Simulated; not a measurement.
Input

```yaml
crystal:
  lattice:
    - [0.0, 2.4909911999, 2.4909911999]
    - [2.4909911999, 0.0, 2.4909911999]
    - [2.4909911999, 2.4909911999, 0.0]
  atoms:
    - { symbol: Mn, position: [0.125, 0.125, 0.125] }
    - { symbol: Mn, position: [0.875, 0.875, 0.875] }
hamiltonian:
  xc: revpbe
  pseudopotentials:
    kind: paw
    paw:
      Mn: "pseudopotentials/Mn.paw"
basis:
  ecutwfc: 420
  fft_grid_basis: typed
kpoints:
  mp_grid: { grid: [18, 18, 18], shift: [0, 0, 0] }
magnetization:
  spin_polarized: false
scf:
  occupations: { method: fermi_dirac, width: 0.1 }
```

Output

```
Engine: dft, x86_64-unknown-linux-gnu
Pseudopotentials: kind: paw
Pseudopotential: Mn, paw, valence charge 15, recommended cutoff 420 eV (normal) 
Functional definition: revPBE
  parameter kappa = 1.245
  parameter beta = 0.06672455060314922
  exchange = pbe_x(kappa = kappa, mu = beta*pi^2/3)
  correlation = pbe_c(beta = beta)
Crystal: 2 atoms, lattice volume = 30.913 Å³
Basis set: ecut = 420 eV, 609 PW (Γ)
Bands: 19, of which v1, the nominal top of the filled ones, is band 15 counted from 1 (14 counted from 0)
Symmetry: 48 space group operations
Space group: Fd-3m (ITA 227), of the structure as read, at distance tolerance 3.1e-5 Å
k-points: 195 of 5832
Non-local potential: Mn, projectors of the file, l = 0: 3, l = 1: 2, l = 2: 3, l = 3: 1
PAW form: soft (Blöchl's): semilocal exchange-correlation on the pseudo side does not see the compensation charge
PAW frozen core: Mn, regenerated for the run's functional, and the local potential with it (the file was generated under x = pbe(κ = 0.804, μ = 0.2195149727645171), c = pbe(β = 0.06672455060314922))
PAW one-centre angular grid: Mn, 590 points (default); XC on 64 Gauss nodes
Initial density: superposition of atomic densities (neutral atoms: chi_scale 0, normalization atom), corrected by the library's trained network
Initial wavefunctions: pseudopotential atomic-orbital guess
Functional: x = revpbe(κ = 1.245, μ = 0.2195149727645171), c = pbe(β = 0.06672455060314922)
SCF iter   1: F=—  HF=-7801.483763 eV  |F-HF|=—  |Δ(HF+E_count)|=         —  Δρ=6.73e-3  dr2=7.81e-3  ethr=1.77e-3  ⟨swp⟩=3.1  Hψ=13810  notcnv=0
SCF iter   2: F=—  HF=-7801.485035 eV  |F-HF|=—  |Δ(HF+E_count)|=   1.27e-3  Δρ=3.44e-3  dr2=1.70e-3  ethr=2.60e-5  ⟨swp⟩=2.5  Hψ=8084  notcnv=0
SCF iter   3: F=—  HF=-7801.486259 eV  |F-HF|=—  |Δ(HF+E_count)|=   1.22e-3  Δρ=1.29e-3  dr2=3.46e-4  ethr=5.66e-6  ⟨swp⟩=2.0  Hψ=4233  notcnv=0
SCF iter   4: F=—  HF=-7801.486512 eV  |F-HF|=—  |Δ(HF+E_count)|=   2.52e-4  Δρ=4.29e-4  dr2=7.49e-5  ethr=1.15e-6  ⟨swp⟩=2.0  Hψ=5102  notcnv=0
SCF iter   5: F=—  HF=-7801.486524 eV  |F-HF|=—  |Δ(HF+E_count)|=   1.27e-5  Δρ=1.05e-4  dr2=2.32e-6  ethr=2.50e-7  ⟨swp⟩=2.0  Hψ=5083  notcnv=0
SCF iter   6: F=—  HF=-7801.486525 eV  |F-HF|=—  |Δ(HF+E_count)|=   6.12e-7  Δρ=2.66e-5  dr2=1.04e-7  ethr=7.73e-9  ⟨swp⟩=2.1  Hψ=5192  notcnv=0
SCF iter   7: F=-7801.486525 eV  HF=-7801.486525 eV  |F-HF|=5.83e-9  |Δ(HF+E_count)|=   2.55e-8  Δρ=6.47e-6  dr2=1.22e-8  ethr=3.33e-10  ⟨swp⟩=3.0  Hψ=9621  notcnv=0
SCF 1 converged in 7 iterations: F = -7801.486525 eV  dr2 = 1.22e-8
SCF converged after 7 iterations
Free energy (F): -7801.486525 eV
Harris-Foulkes:  -7801.486525 eV  (|F-HF|=5.83e-9)
Internal energy: -7801.421804 eV  (E = F + TS)
E sigma→0 (E₀):  -7801.454164 eV
Entropy (-TS):   -0.064721 eV (-32.361 meV/atom)
Fermi energy:    12.774887 eV
--- Per-component energies (eV) ---
  E_band       = -526.696029
  E_kinetic    = 617.282149
  E_local      = -4388.412880  (includes V_loc(G=0)·N_el)
  E_nonlocal   = 480.784096
  E_hartree    = 1826.312190
  E_xc         = -228.088340
  E_vxc        = -291.678394  (∫ρ·V_xc dr)
  E_paw        = -2606.044953  (= ΣΔE_a)
  E_vpaw       = -597.303942  (= ΣTr[D̂ρ^β])
  E_aug_tail   = -0.000018  (compensation charges beyond the density's cutoff)
  E_ewald      = -3503.182985
  E_core_change = -0.071063  (= ΣΔE_core)
  E_smearing   = -0.064721  (= −TS)
  E_closure    = -0.000000  (closes the sum)
  Σ components = -7801.486525   (vs F -7801.486525, Δ=0.00e0)
```

Command:

```sh
dft run input.yaml --threads 2 --pin off --max-ram 5120MiB --backend cpu --events-out ev --progress --plain --runs-dir out
```

On 2 threads of Intel(R) Xeon(R) Platinum 8259CL CPU @ 2.50GHz (Skylake/Cascade Lake) (shared host) this took about 4.1 s of wall time and 7.5 s of CPU time.
